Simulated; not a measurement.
# MgF2: the band gap up the ladder of functionals

One table from this session's results is given with a row withheld; the runs are named, their logs left out.

The runs shown are made with an electronic-structure code. PAW datasets, plane waves. No spin polarisation and no zero-point or thermal motion; the cell was built from a prototype and may be hypothetical.

## Starting point

The cell was relaxed beforehand with r2SCAN.

The symmetry is Fm-3m (No. 225, cubic); a = 4.923 Å in the conventional setting, 9.94 Å³ an atom. Around Mg lie 8 F at 2.13 Å; around F lie 4 Mg at 2.13 Å.

As a file:

```cif
data_structure
_symmetry_space_group_name_H-M 'Fm-3m'
_symmetry_Int_Tables_number 225
_cell_length_a 4.9227
_cell_length_b 4.9227
_cell_length_c 4.9227
_cell_angle_alpha 90.000
_cell_angle_beta 90.000
_cell_angle_gamma 90.000
_cell_volume 119.29
loop_
_atom_site_label
_atom_site_type_symbol
_atom_site_symmetry_multiplicity
_atom_site_Wyckoff_symbol
_atom_site_fract_x
_atom_site_fract_y
_atom_site_fract_z
_atom_site_occupancy
Mg1 Mg 4 a 0.00000 0.00000 0.00000 1
F1 F 8 c 0.25000 0.25000 0.75000 1
```

The first run:

Contents of input.yaml:

```yaml
crystal:
  lattice:
    - [0.0, 2.4613373687, 2.4613373687]
    - [2.4613373687, 0.0, 2.4613373687]
    - [2.4613373687, 2.4613373687, 0.0]
  atoms:
    - { symbol: Mg, position: [0.0, 0.0, 0.0] }
    - { symbol: F, position: [0.75, 0.75, 0.75] }
    - { symbol: F, position: [0.25, 0.25, 0.25] }
kpoints:
  mp_grid: { grid: [10, 10, 10] }
  band_path:
    path:
      - [[0.0, 0.0, 0.0], [0.5, -9.218600095948e-36, 0.5], [0.625, 0.25, 0.625]]
      - [[0.375, 0.375, 0.75], [0.0, 0.0, 0.0], [0.5, 0.5, 0.5], [0.5, 0.25, 0.75], [0.5, -9.218600095948e-36, 0.5]]
    npoints: 10
hamiltonian:
  xc: pbe
scf:
  occupations: { method: fermi_dirac, width: 0.02 }
  n_extra_bands: 4
output:
  forces: true
  stress: true
  eigenvalues: true
```

Command:

```console
dft run input.yaml --threads 2 --pin off --max-ram 20275MiB --backend cpu --events-out ev --progress --plain --runs-dir out
```

Among the steps run: Band structure with PBE; r2SCAN at the same geometry; HSE06 at the same geometry; Quasiparticle levels, G0W0@PBE; Single point with PBE0.

One of the session's tables, all rows but one given; the rest of the session is left out.

```
                    level  gap (eV)
                      PBE      6.50
                   r2SCAN      7.34
                    HSE06      8.70
G0W0@PBE (89 empty bands)     10.18
                     PBE0         ?
```

Estimate the missing values for PBE0.

As computed: gap (eV): 9.47. In the column «gap (eV)» it lies between HSE06 (8.70) and G0W0@PBE (89 empty bands) (10.18).

Meshes: PBE 10×10×10, r2SCAN 10×10×10, HSE06 6×6×6, PBE0 6×6×6

In words: PBE gives the least gap, 6.50 eV, and G0W0@PBE (89 empty bands) the largest, 10.18 eV. Against G0W0@PBE, PBE is short by 3.68 eV, at 64 % of it, and r2SCAN 72 %. PBE0 lies 0.76 eV above HSE06, which differs from it by screening the long-range exchange. G0W0 values are finite-basis, finite-mesh values.

To keep in mind: Warnings in the runs' records: stress exchange threshold loose, stress scf threshold loose.

Time and hardware: 5 timed runs behind this (inputs of 3 atoms) needed 0.8 to 32 s of wall time each (median 16 s), on 2 threads of AMD EPYC 7R13 (Zen 3), plus one NVIDIA H100 GPU for 3 of the runs. Of these: PBE band structure, 0.8 s on 2 threads; r2SCAN single point, 1.5 s on 2 threads; PBE0 single point, 16 s on one NVIDIA H100 GPU, with 2 threads; HSE06 single point, 32 s on one NVIDIA H100 GPU, with 2 threads. The times give a sense of scale, and aren't a controlled comparison. The hosts were shared with other jobs. The program was a development build.
